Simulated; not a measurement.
# ZrPt (CsCl type): a single-point run

The task is a single-point run on ZrPt (CsCl type). The structure is shown as the input types it.

Program: an electronic-structure code. Level of theory: DFT PBE, scalar-relativistic, plane waves, PAW. These are calculated values, not measurements.

## Step 1: The structure to begin with

It takes space group Pm-3m (No. 221, cubic). The conventional cell has a = 6.339 Å, b = 6.339 Å, c = 6.339 Å, α = 90.00°, β = 90.00°, γ = 90.00°.

Coordinates:

```
Zr Pt
1.0
     6.33891    0.00000    0.00000
     0.00000    6.33891    0.00000
     0.00000    0.00000    6.33891
Zr Pt
1 1
Direct
  0.00000 0.00000 0.00000
  0.50000 0.50000 0.50000
```

## Step 2: The calculation

Contents of input.yaml:

```yaml
crystal:
  lattice:
    - [6.33890665, 0.0, 0.0]
    - [0.0, 6.33890665, 0.0]
    - [0.0, 0.0, 6.33890665]
  atoms:
    - { symbol: Zr, position: [0.0, 0.0, 0.0] }
    - { symbol: Pt, position: [0.5, 0.5, 0.5] }
basis:
  ecutwfc: 420
  ecutrho_ratio: 4
kpoints:
  mp_grid: { grid: [10, 10, 10] }
hamiltonian:
  xc: pbe
scf:
  occupations: { method: gaussian, width: 0.05 }
  max_iter: 50
output:
  forces: true
  stress: true
```

Started as:

```
$ dft run input.yaml --threads 2 --pin off --max-ram 2662MiB --backend cpu --events-out ev --progress --plain --runs-dir out
```

**Question.** How will this run end, and is anything wrong with its input?

The program finished normally. That alone doesn't make the input a sound one.

The structure is inflated by the factor 1.89 between bohr and ångström. The shortest distance in the input is 5.49 Å, between atoms 1 (Zr) and 2 (Pt).

Fix: divide the lengths by 1.8897.

Timing: of two timed runs behind this (inputs of 2 atoms), the shorter needed 1.2 s of wall time and the longer 25 s, on 2 threads of Arm Neoverse V1. For example: PBE single point, 1.2 s. The hosts were shared with other jobs. The program was a development build.
